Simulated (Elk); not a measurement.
## Ti (bcc type) with the speed of light scaled

```
CELL_PARAMETERS angstrom
-1.63241 1.63241 1.63241
1.63241 -1.63241 1.63241
1.63241 1.63241 -1.63241
ATOMIC_POSITIONS crystal
Ti 0.00000 0.00000 0.00000
```

This is a prototype cell at a chosen volume, and whether it is the ground state is a separate question.

All numbers are PBE results (with spin–orbit coupling) from Elk 11.2.3 (with local patches), with a Γ-centred 17×17×17 k mesh, Fermi–Dirac smearing of 0.082 eV, R·Kmax = 7.5, lmax = 8, sphere radii Ti 2.54 bohr, no spin polarisation. Methods: all-electron APW+lo with Dirac cores.

Elk's basis wasn't converged run by run.

The speed of light is multiplied by the factor in the first column at a fixed cell: 100 is the non-relativistic limit, and factors under 1 make relativity stronger than in nature. Core levels are depths below the Fermi level (valence top where gapped); d and s states are counted within 12 eV under the Fermi level.

```
c/c0  N(EF), interpolated DOS (states/eV/atom)  Ti 2s (eV)  Ti 2p splitting (eV)  centre of filled d (eV)  filled s in the sphere (e)  sphere electrons − Z, Ti
0.75                                      2.33       535.6                 10.38                    -0.91                        0.35                    -1.335
   1                                         ?       530.7                  5.77                    -0.91                        0.35                         ?
 1.3                                      2.31       528.2                  3.40                    -0.90                        0.34                    -1.321
 100                                      2.30       524.6                  0.00                    -0.90                        0.34                         ?
```

Problem. What belongs in the row "1", column "N(EF), interpolated DOS (states/eV/atom)"?

Solution. 2.32.

Problem. What belongs in the row "100", column "sphere electrons − Z, Ti"?

Solution. -1.315.

Problem. What belongs in the row "1", column "sphere electrons − Z, Ti"?

Solution. -1.326.

Timing: 4 timed runs behind this took 58 to 60 s of wall time each, on one thread of Arm Neoverse V1. Launch command: `OMP_NUM_THREADS=1 elk`. The hosts were shared, so the times are rough.
